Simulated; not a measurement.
A relaxed cell of Ti3W2 is given with its symmetry left out. The cell was found from a structure generator's guess, not taken from experiment.

Theory: DFT PBE, scalar-relativistic, plane waves, PAW. Cutoff 420 eV, Γ-centred mesh, Gaussian smearing, no spin polarisation.

```xyz
5
Lattice="-1.3420 1.3420 11.5340 1.3420 -1.3420 11.5340 1.3420 1.3420 -11.5340" Properties=species:S:1:pos:R:3 pbc="T T T"
Ti    0.0000    0.0000   16.1447
Ti    0.0000    0.0000    6.9233
Ti    0.0000    0.0000   11.5340
W     0.0000    0.0000   20.7841
W     0.0000    0.0000    2.2839
```

The zero of energy is the elements' standard structures at the same level; no fitted shifts are applied.

(1) Find its symmetry and describe it.

(2) How far does it lie from the elements in energy?

(3) Is it a metal?

Results:

(1) I4/mmm (No. 139), with Ti and W ordered on fcc sites. Conventional cell: a = 2.684 Å, c = 23.068 Å. Around Ti on a site of symmetry 4mm lie 4 Ti at 2.68 Å, 4 Ti at 2.99 Å and 4 W at 3.00 Å; around Ti on a site of symmetry 4/mmm lie 4 Ti at 2.68 Å and 8 W at 2.97 Å; around W lie 4 W at 2.68 Å and 8 Ti at 2.97–3.00 Å.

(2) +0.15 eV/atom. It can't be a ground state, since the elements alone are lower.

(3) Yes, bands cross the Fermi level on the 20×20×20 mesh.

The last run used a 20×20×20 mesh for its 5-atom cell and Gaussian smearing of 0.10 eV. These runs have no spin–orbit coupling, which can matter for W. A structure relaxed within its symmetry needn't be a true minimum.

Wall times with 5 atoms in the input, where recorded: PBE single point (2 runs), 4 to 22 s each; PBE cell relaxation (2 runs), 42 s to 4.2 min each. They ran on 4 threads of Intel Xeon at 2.7 GHz. Launch command: `dft run input.yaml --threads 4 --pin off --max-ram 8192MiB --backend cpu --events-out ev --progress --plain --runs-dir out`. The times give a sense of scale, and aren't a controlled comparison. The hosts were shared, and the program was a development build.
